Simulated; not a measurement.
A crystal relaxed with r2SCAN has space group Cm (No. 8) and a = 13.983 Å, b = 4.188 Å, c = 7.332 Å, β = 99.6°.

```tsv
atom	site	x	y	z
B	2a	0.0004	0.0000	0.0029
Al	2a	0.0011	0.5000	0.4990
Al	2a	0.2469	0.5000	0.2385
Al	2a	0.2531	0.0000	0.7640
Xx	2a	0.4470	0.0000	0.8426
Xx	2a	0.4406	0.5000	0.2819
Xx	2a	0.1671	0.0000	0.0573
Xx	2a	0.1938	0.5000	0.5639
```

r2SCAN gives an indirect gap of 0.36 eV, from Γ to Y₂; the least direct gap is 0.45 eV at Γ. HSE06 gives an indirect gap of 0.76 eV, from Γ to Y₂; the least direct gap is 0.84 eV at Γ. PBE gives an indirect gap of 0.20 eV, from Γ to Y₂; the least direct gap is 0.23 eV at Γ. A second conduction valley, at Γ, lies only 37 meV higher, so their order isn't settled. Meshes: r2SCAN 6×6×4, HSE06 4×4×2, PBE 6×6×4.

Question: Which element is Xx?
A. Nb
B. As
C. Sb
D. Bi

Answer: C. Xx is Sb: Al3BSb4, ordered on the zincblende lattice (Cm) with 8 atoms a cell. B has 4 Sb at 2.30–2.46 Å; Al has 4 Sb at 2.66–2.75 Å; Al has 4 Sb at 2.61–2.67 Å; Al has 4 Sb at 2.61–2.68 Å; Sb has 2 B at 2.46 Å and 2 Al at 2.68–2.75 Å; Sb has 1 B at 2.34 Å and 3 Al at 2.67–2.68 Å; Sb has 1 B at 2.30 Å and 3 Al at 2.63 Å; Sb has 4 Al at 2.61–2.66 Å.

All values are calculated for a non-magnetic cell, which may be hypothetical.

No spin-orbit coupling is included; it can move band edges with weight on the heavy atoms by tenths of an eV.

The meshes of the hybrids are coarse, so their gaps aren't converged to the digits shown.

Timing: 6 timed runs behind this (inputs of 8 atoms) took 47 s to 8.8 min of wall time each (median 3.3 min), on 4 threads of AMD EPYC (Zen 3). Of these: PBE band structure, 47 s; r2SCAN single point, 55 s; PBE relaxation, 3 min; r2SCAN relaxation, 3.6 min; HSE06 single point, 7.3 min. The times give a sense of scale, and aren't a controlled comparison. The hosts were shared, so the times are rough. The program was a development build.
